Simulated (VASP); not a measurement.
**VASP 6.6.1, PBEsol single-point calculation, ZnSiP2 (distorted II-IV-V2 ordering on zincblende lattice)**

INCAR

```
ENCUT = 520
NELM = 120
EDIFF = 1E-7
LWAVE = .FALSE.
NSW = 0
LREAL = .FALSE.
ISIF = 2
GGA = PS
ISMEAR = -1
NBANDS = 21
LASPH = .TRUE.
PREC = Accurate
SIGMA = 0.02
LCHARG = .FALSE.
IBRION = -1
```

KPOINTS

```
KPOINTS created by Atomic Simulation Environment
0
Gamma
6 6 6
0 0 0
```

POSCAR

```
Zn Si P
 1.0000000000000000
     2.0022000000000002    1.0951000000000000    6.3956000000000000
    -1.8831000000000000    1.1075999999999999    6.3567999999999998
     0.0705000000000000   -2.1429999999999998    6.3655999999999997
 Zn  Si  P
   1   1   2
Cartesian
  0.0629414400000000 -2.1010427799999998  6.4599680799999994
  0.0893778900000001  0.0773224200000000  9.3813245599999995
  0.1403388900000002  0.0387694600000001  7.2228835999999994
  0.1578705300000003  0.0827716000000001 16.8690910399999972
```

VASP ran with the recommended PBE PAW datasets (26 valence electrons in the cell).

Command

```
mpirun -np 1 vasp_std
```

From OUTCAR

```
k-points           NKPTS =    112   k-points in BZ     NKDIM =    112   number of bands    NBANDS=     21

   NELECT =      26.0000    total number of electrons

   dimension x,y,z NGX =    54 NGY =   50 NGZ =   50
   dimension x,y,z NGXF=   108 NGYF=  100 NGZF=  100

  energy-cutoff  :      520.00
  volume of cell :       80.32
      direct lattice vectors                 reciprocal lattice vectors
     2.002200000  1.095100000  6.395600000     0.257386449  0.154821802  0.049270670
    -1.883100000  1.107600000  6.356800000    -0.257431001  0.153067543  0.054381776
     0.070500000 -2.143000000  6.365600000    -0.001524347 -0.308407389  0.053284911

 k-points in reciprocal lattice and weights: KPOINTS created by Atomic Simulation Env
   0.00000000  0.00000000  0.00000000       0.005
   0.16666667  0.00000000  0.00000000       0.009
   0.33333333  0.00000000  0.00000000       0.009
   0.50000000  0.00000000  0.00000000       0.005
  -0.00000000  0.16666667 -0.00000000       0.009
   0.16666667  0.16666667  0.00000000       0.009
   0.33333333  0.16666667  0.00000000       0.009
   0.50000000  0.16666667 -0.00000000       0.009
   ...

 E-fermi :   4.7379

 k-point     1 :       0.0000    0.0000    0.0000
  band No.  band energies     occupation
      1      -8.5788      2.00000
      2      -6.4594      2.00000
      3      -3.0949      2.00000
      4      -2.7571      2.00000
      5      -2.6761      2.00000
      6      -2.6016      2.00000
      7      -2.4323      2.00000
      8      -2.4194      2.00000
      9       2.5375      2.00000
     10       2.6504      2.00000
     11       3.3927      2.00000
     12       4.6972      1.76920
     13       4.7860      0.16575
     14       4.9216      0.00021
     15       6.7024      0.00000
     16       6.8916      0.00000
     17       7.0640      0.00000
     18       8.2244      0.00000
     19       9.3692      0.00000
     20       9.9149      0.00000
     21      12.0239      0.00000

 k-point     2 :       0.1667    0.0000    0.0000
  band No.  band energies     occupation
      1      -8.2940      2.00000
      2      -6.3051      2.00000
      3      -2.9753      2.00000
      4      -2.7455      2.00000
      5      -2.6469      2.00000
      6      -2.5423      2.00000
      7      -2.4219      2.00000
      8      -2.3901      2.00000
      9       0.8589      2.00000
     10       2.2640      2.00000
     11       2.7434      2.00000
     12       3.2025      2.00000
     13       4.3044      2.00000
     14       5.8653      0.00000
     15       6.9983      0.00000
     16       7.5715      0.00000
     17       7.8780      0.00000
     18       8.7828      0.00000
     19       9.6800      0.00000
     20      10.5130      0.00000
     21      11.6451      0.00000

 k-point     3 :       0.3333    0.0000    0.0000
  band No.  band energies     occupation
      1      -7.5112      2.00000
      2      -6.0571      2.00000
      3      -3.0435      2.00000
      4      -2.6441      2.00000
      5      -2.5985      2.00000
      6      -2.5135      2.00000
      7      -2.3979      2.00000
      8      -2.1789      2.00000
      9      -0.4779      2.00000
     10       0.7561      2.00000
     11       1.6847      2.00000
     12       1.8311      2.00000
     13       3.5072      2.00000
     14       5.6210      0.00000
     15       7.5168      0.00000
     16       8.3094      0.00000
     17       8.6859      0.00000
     18       9.0311      0.00000
     19      10.2754      0.00000
     20      11.3915      0.00000
     21      11.8054      0.00000

 k-point     4 :       0.5000    0.0000    0.0000
  band No.  band energies     occupation
      1      -6.7389      2.00000
      2      -6.2233      2.00000
      3      -3.3834      2.00000
      4      -2.7058      2.00000
      5      -2.5775      2.00000
      6      -2.4586      2.00000
      7      -2.3736      2.00000
      8      -1.8117      2.00000
      9      -0.6793      2.00000
     10       0.2142      2.00000
     11       0.6320      2.00000
     12       1.4960      2.00000
     13       3.1791      2.00000
     14       5.4641      0.00000
     15       7.5220      0.00000
     16       8.1856      0.00000
     17       9.0141      0.00000
     18       9.4813      0.00000
     19       9.8331      0.00000
     20      10.5703      0.00000
     21      11.7874      0.00000

 k-point     5 :      -0.0000    0.1667   -0.0000
  band No.  band energies     occupation
      1      -8.2988      2.00000
      2      -6.3267      2.00000
      3      -3.0142      2.00000
      4      -2.7297      2.00000
      5      -2.6194      2.00000
      6      -2.5483      2.00000
      7      -2.4243      2.00000
      8      -2.3727      2.00000
      9       0.9150      2.00000
     10       2.2189      2.00000
     11       2.7440      2.00000
     12       3.2978      2.00000
     13       4.2336      2.00000
     14       5.8905      0.00000
     15       6.9995      0.00000
     16       7.5907      0.00000
     17       7.8558      0.00000
     18       8.7373      0.00000
     19       9.6477      0.00000
     20      10.6166      0.00000
     21      11.5202      0.00000

 k-point     6 :       0.1667    0.1667    0.0000
  band No.  band energies     occupation
      1      -8.2573      2.00000
      2      -6.3506      2.00000
      3      -3.0063      2.00000
      4      -2.7499      2.00000
      5      -2.6458      2.00000
      6      -2.4611      2.00000
      7      -2.4283      2.00000
      8      -2.2930      2.00000
      9       0.9410      2.00000
     10       2.0282      2.00000
     11       2.4802      2.00000
     12       3.5560      2.00000
     13       4.3646      2.00000
     14       5.4484      0.00000
     15       7.2420      0.00000
     16       7.4469      0.00000
     17       7.7859      0.00000
     18       8.7882      0.00000
     19      10.0942      0.00000
     20      10.2166      0.00000
     21      10.9626      0.00000

 k-point     7 :       0.3333    0.1667    0.0000
  band No.  band energies     occupation
      1      -7.6857      2.00000
      2      -6.1378      2.00000
      3      -2.9948      2.00000
      4      -2.6646      2.00000
      5      -2.6125      2.00000
      6      -2.4815      2.00000
      7      -2.4168      2.00000
      8      -2.0795      2.00000
      9      -0.1811      2.00000
     10       0.8059      2.00000
     11       1.6955      2.00000
     12       2.4017      2.00000
     13       3.5403      2.00000
     14       6.3540      0.00000
     15       6.9652      0.00000
     16       7.7996      0.00000
     17       8.4643      0.00000
     18       9.2898      0.00000
     19       9.6618      0.00000
     20      10.6180      0.00000
     21      11.6760      0.00000

 k-point     8 :       0.5000    0.1667   -0.0000
  band No.  band energies     occupation
      1      -6.7972      2.00000
      2      -6.1062      2.00000
      3      -3.2866      2.00000
      4      -2.6553      2.00000
      5      -2.5484      2.00000
      6      -2.4893      2.00000
      7      -2.4057      2.00000
      8      -1.9418      2.00000
      9      -0.5645      2.00000
     10       0.0312      2.00000
     11       0.8298      2.00000
     12       1.3401      2.00000
     13       2.6125      2.00000
     14       6.7757      0.00000
     15       7.1394      0.00000
     16       7.7716      0.00000
     17       8.7023      0.00000
     18       9.6787      0.00000
     19      10.3169      0.00000
     20      10.9307      0.00000
     21      11.8372      0.00000

 k-point     9 :      -0.3333    0.1667   -0.0000
  band No.  band energies     occupation
      1      -6.9506      2.00000
      2      -5.9788      2.00000
      3      -3.2504      2.00000
      4      -2.6810      2.00000
      5      -2.5705      2.00000
      6      -2.5147      2.00000
      7      -2.3990      2.00000
      8      -1.9613      2.00000
      9      -0.5788      2.00000
     10       0.1398      2.00000
     11       0.6201      2.00000
     12       1.4439      2.00000
     13       2.6885      2.00000
     14       6.6262      0.00000
     15       7.4179      0.00000
     16       7.9617      0.00000
     17       9.1137      0.00000
     18       9.8132      0.00000
     19      10.1746      0.00000
     20      10.6035      0.00000
     21      11.7295      0.00000

 ...

  Total       -3.0053304     -0.9196858     -2.3524125      0.8044649      0.1394082     -0.5715306
  in kB      -59.9489534    -18.3454707    -46.9248449     16.0470966      2.7808503    -11.4006303
  external PRESSURE =     -41.7397563 kB  Pullay stress =       0.0000000 kB

 POSITION                                       TOTAL-FORCE (eV/Angst)
 -----------------------------------------------------------------------------------
      0.06294     -2.10104      6.45997         0.580002     -0.375383      0.565454
      0.08938      0.07732      9.38132         0.030582     -0.126658      1.580285
      0.14034      0.03877      7.22288        -0.643719      0.420668     -0.382531
      0.15787      0.08277     16.86909         0.033135      0.081373     -1.763208
 -----------------------------------------------------------------------------------
    total drift:                               -0.000046      0.000010      0.000066

  FREE ENERGIE OF THE ION-ELECTRON SYSTEM (eV)
  ---------------------------------------------------
  free  energy   TOTEN  =       -19.3343756381 eV

  energy  without entropy=      -19.3336009371  energy(sigma->0) =      -19.33398829
```

```json
{
  "gap between bands v and c on the k mesh": "-0.28 eV (bands overlap: a metal)",
  "least direct gap on the k mesh": "0.14 eV",
  "pressure": "-4.2 GPa",
  "largest force": "1.77 eV/Å"
}
```

Band v is the last that the valence electrons fill when counted band by band, and c is the next.

The run took about 9.8 min on one core of a shared host (Intel Xeon Platinum 8488C) and held 0.45 GiB at most.
